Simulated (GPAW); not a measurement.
The system is CuO.

```xyz
4
Lattice="3.4221 0.0000 0.0000 0.0000 3.4221 0.0000 0.0000 0.0000 4.2605" Properties=species:S:1:pos:R:3 pbc="T T T"
Cu    0.0000    1.7110    0.0000
Cu    1.7110    0.0000    2.1302
O     0.0000    0.0000    1.0651
O     0.0000    0.0000    3.1953
```

Measurements of this composition are mostly on another form, of space group No. 15.

Base run:

* Program: GPAW 26.7.0
* Functional: PBE
* Potentials or basis: GPAW PAW data sets (gpaw-data 1.2.1)
* Cutoff: 800 eV
* Basis: pw
* k mesh: 8 × 8 × 6
* Occupations: fermi-dirac, width 0.05 eV
* Spin: no spin polarisation

Its results: band gap on the k mesh none (metal or under the smearing width); pressure -1.6 GPa.

Task: The run is repeated on the same cell with these changes: potentials or basis from GPAW PAW data sets (gpaw-data 1.2.1) to SG15 ONCV 1.2; cutoff from 800 eV to 1100 eV; valence electrons from 34 to 50. What comes out?

Result: Band gap on the k mesh none (metal or under the smearing width); pressure -2.6 GPa.

Caveats: the run has no spin polarisation; semilocal functionals often make such compounds metallic where correlation or magnetic order opens a gap, which also shifts bond lengths; with this Cu data set, volumes or pressures lay over 1.5 % or 2 GPa off other programs in two to four cells of ten (some runs).

Cost: of two timed runs behind this (PBE single point; inputs of 4 atoms), the shorter took 3.1 min of wall time and the longer 4.8 min, on one thread of Arm Neoverse V1 or Arm Neoverse V2. The hosts were shared, so the times are rough.
